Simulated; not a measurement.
Theory: DFT PBE, scalar-relativistic, plane waves, PAW. Settings: cutoff 420 eV, Γ-centred meshes spaced at most about 0.3 Å⁻¹, and about 0.25 Å⁻¹ or finer for metals (2π included), Gaussian smearing. No spin polarisation.

Temperature and zero-point effects are left out.

Compare these two cells of Nb2Ag3, each relaxed at this level.

A.

```
Nb Ag
1.0
     5.40831    0.00000    0.00000
     0.00000    5.40831    0.00000
     0.00000    0.00000    4.71727
Nb Ag
2 3
Direct
  0.50000 0.50000 0.50000
  0.50000 0.50000 0.00000
  0.50000 0.00000 0.00000
  0.00000 0.50000 0.00000
  0.00000 0.00000 0.00000
```

B.

```
Nb Ag
1.0
     4.83186    0.00000    0.00000
    -2.41593    4.18452    0.00000
     0.00000    0.00000    7.66756
Nb Ag
2 3
Direct
  0.00000 0.00000 0.13830
  0.00000 0.00000 0.86170
  0.33333 0.66667 0.00000
  0.66667 0.33333 0.00000
  0.00000 0.00000 0.50000
```

Question: Which would you expect to be lower, and how large is the difference?

Answer: B is lower, by 191 meV/atom. A has space group P4/mmm (No. 123), 27.6 Å³/atom and no gap on its mesh; B has space group P6/mmm (No. 191), 31.0 Å³/atom and no gap. Counting all near atoms (those within 1.25 times the shortest distance at each site; a plus sign parts nearer from farther groups; a slash parts the counts of unlike sites), A has Nb 2/2+4, Ag 4 and B has Nb 1, Ag 2/9. The lower one is the more open, so pressure narrows the difference. Even the lower one lies +1.13 eV/atom against the reference forms of the elements (uncorrected), so neither is stable at this level. Both come from invented guesses.

Cells relaxed within their symmetry can be saddle points.
